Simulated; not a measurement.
Level: PBE, no spin polarisation; 420 eV; 8×8×8 Γ-centred mesh; gaussian occupations (width 0.0882 eV); the program, fixed geometry.

Computed maps in the lattice plane spanned by a (left to right, 5.43 Å, 16 points from zero) and b (bottom to top, 5.43 Å, 16 points from zero), 118° apart, at height 0.500 along c. The fields are smooth PAW ones with compensation charges, not the true ones near nuclei.

Valence density. Digits on a logarithmic scale: 0 up to 0.03 e/Å³, each further digit a factor of 1.6, 9 from 1.3 e/Å³ up:
```
5443345555433345
6543345554334566
7643344443345789
8643333333458999
8644333333579999
7554444444689999
6556665445699998
6678876545678876
6899996544566655
7999986444444455
8999975333333446
8999854333333346
7987543344443346
6665433455543345
5543334555543344
4443345565543344
```

ELF. Ten even steps from '0' (0.00) to '9' (0.67):
```
5531247997411245
5542246764113555
5552234431135544
4552122211355101
4653222112551000
5765554324540002
8976555545541025
9854455545554458
8520145545555679
5200045423455567
4000155211222356
4101553112221255
5445531134432255
5555311467642245
5542114799742135
4421136999631124
```

**Question.** The cell is Sb2Ru. Which atoms lie within 0.2 Å of this plane, and where (fractions of a and b)?

**Answer.** Sb at (0.16, 0.34), Sb at (0.84, 0.66). The whole cell:
```
Sb Ru
1.0
    -3.28262    3.28262    2.81434
     3.28262   -3.28262    2.81434
     3.28262    3.28262   -2.81434
Sb Ru
4 2
Direct
  0.65800 0.15800 0.81600
  0.15800 0.34200 0.50000
  0.34200 0.84200 0.18400
  0.84200 0.65800 0.50000
  0.25000 0.25000 0.00000
  0.75000 0.75000 0.00000
```

Origin: a known structure type with other elements, at an estimated volume, so it need not be a known compound.

Run time: the run behind this (6 atoms in its input) took 45 s of wall time on one thread (processor not recorded). The program was a development build.
